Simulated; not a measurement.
Theory: DFT PBE, scalar-relativistic, plane waves, PAW. Cutoff 420 eV, Γ-centred 12×12×2 mesh (10-atom cell), Gaussian smearing of 0.10 eV, no spin polarisation.

Formation energies are uncorrected and count from the elements' standard states at the same level.

Q: Propose a candidate for a hexagonal metal that holds Te and 2 more elements, with a formation energy near −0.88 eV/atom and a density near 5.5 g/cm³, in a cell of 10 atoms.

A: Ga2TeO2, space group P6_3/mmc (No. 194). Around Ga lie 3 O at 1.97 Å and 3 Te at 3.15 Å; Te has 6 Ga at 3.15 Å and 6 Te at 3.23 Å; O is surrounded by 3 Ga at 1.97 Å.

```
Ga Te O
1.0
     3.22565    0.00000    0.00000
    -1.61282    2.79349    0.00000
     0.00000    0.00000   20.06474
Ga Te O
4 2 4
Direct
  0.00000 0.00000 0.62358
  0.00000 0.00000 0.37642
  0.00000 0.00000 0.12358
  0.00000 0.00000 0.87642
  0.66667 0.33333 0.25000
  0.33333 0.66667 0.75000
  0.66667 0.33333 0.59187
  0.33333 0.66667 0.09187
  0.66667 0.33333 0.90813
  0.33333 0.66667 0.40813
```

| Item | Value |
| --- | --- |
| Volume per atom | 18.1 Å³ |
| Density | 5.5 g/cm³ |
| Formation energy | −0.88 eV/atom |
| Gap on the 12×12×2 mesh of the 10-atom cell | 0 eV (a metal) |

The structure comes from a generated guess, relaxed at this level; another structure or a mixture of phases may lie lower. The answer needn't be unique; the calculation gave this one.

No dispersion correction is applied, so the spacing and binding between layers, chains or molecules are poorly described. Spin–orbit coupling, which can matter for Te, is left out. The reference form of Te is held partly by dispersion forces, which this level lacks. Symmetry constrained the relaxation, so the result can be a saddle point.

Wall time of the runs with 10 atoms in the input, where recorded: PBE single point, 4.1 s; PBE cell relaxation (2 runs), 2.1 to 3.6 min each. They ran on one thread of Arm Neoverse V2. Launch command: `dft run input.yaml --threads 1 --pin off --max-ram 2560MiB --backend cpu --events-out ev --progress --plain --runs-dir out`. Each time covers all that its run computed. The hosts were shared, so the times are rough. The program was a development build.
